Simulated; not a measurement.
## A trial form of Te₄W

The calculation used an electronic-structure code, DFT PBE, scalar-relativistic, plane waves, PAW. Cutoff 420 eV, Gaussian smearing, Γ-centred meshes. Cell and atoms relax first on a coarse mesh, the cell is then made exact in the group found at 0.06 to 0.08 Å, and last on a converged mesh; the steps can't lower the symmetry of their start. No spin polarisation.

The guess for Te₄W was proposed by analogy with related compounds (Ccce, No. 68). Its size is a guess.

```
Te W
1.0
     3.47500   -6.15000    0.00000
     3.47500    6.15000    0.00000
     0.00000    0.00000    6.92000
Te W
8 2
Cartesian
  2.2727 1.5375 5.7228
  4.6774 -1.5375 5.7228
  2.2727 -1.5375 1.1972
  4.6774 1.5375 1.1972
  5.7477 1.5375 4.6572
  5.7477 -1.5375 2.2628
  1.2024 -1.5375 4.6572
  1.2024 1.5375 2.2628
  3.4750 0.0000 3.4600
  0.0000 0.0000 0.0000
```

Energies over the elements count from the elements' standard structures at the same level, with no fitted energy shifts.

Question: Where does the relaxation end?

Answer: The symmetry stays Ccce (No. 68). The volume per atom grows by 8.2 %, from 29.6 to 32.0 Å³. The shortest distance goes from 2.99 Å (Te–W) to 2.86 Å (Te–W). Conventional cell: a = 6.379 Å, b = 15.721 Å, c = 6.379 Å. Around Te lie 2 W at 2.86 Å and 1 Te at 2.99 Å; W has 8 Te at 2.86 Å.

```cif
data_structure
_symmetry_space_group_name_H-M 'Ccce:1'
_symmetry_Int_Tables_number 68
_cell_length_a 6.3795
_cell_length_b 15.7212
_cell_length_c 6.3793
_cell_angle_alpha 90.000
_cell_angle_beta 90.000
_cell_angle_gamma 90.000
_cell_volume 639.80
loop_
_atom_site_label
_atom_site_type_symbol
_atom_site_symmetry_multiplicity
_atom_site_Wyckoff_symbol
_atom_site_fract_x
_atom_site_fract_y
_atom_site_fract_z
_atom_site_occupancy
Te1 Te 16 i 0.33406 0.10075 0.83401 1
W1 W 4 a 0.50000 0.00000 0.50000 1
```

Question: Give its energy and gap.

Answer: The formation energy is +0.09 eV/atom and the gap on the 6×6×6 mesh of the 10-atom cell is 0 eV (the bands overlap slightly).

A positive value: parting into the elements would lower its energy.

The last run used Gaussian smearing of 0.10 eV. No dispersion correction is applied, so the spacing and binding between layers, chains or molecules are poorly described. These runs have no spin–orbit coupling, which can matter for Te and W. The zero gap may come from the functional, which often closes small gaps, or the cell may be a true semimetal. The reference form of Te is held partly by dispersion forces, which this level lacks. A structure relaxed within its symmetry needn't be a true minimum. Another cell of the same search, in P-1, lies 71 meV/atom lower, so this cell isn't the stable form at this level.

Timing: 4 of the runs behind this (PBE cell relaxation; inputs of 10 atoms) took 1.9 to 13 min of wall time each, on 1 to 4 threads of Intel Xeon at 2.7 GHz. Launch command of the longest: `dft run input.yaml --threads 1 --pin off --max-ram 2560MiB --backend cpu --events-out ev --progress --plain --runs-dir out`. The hosts were shared with other jobs. The program was a development build.
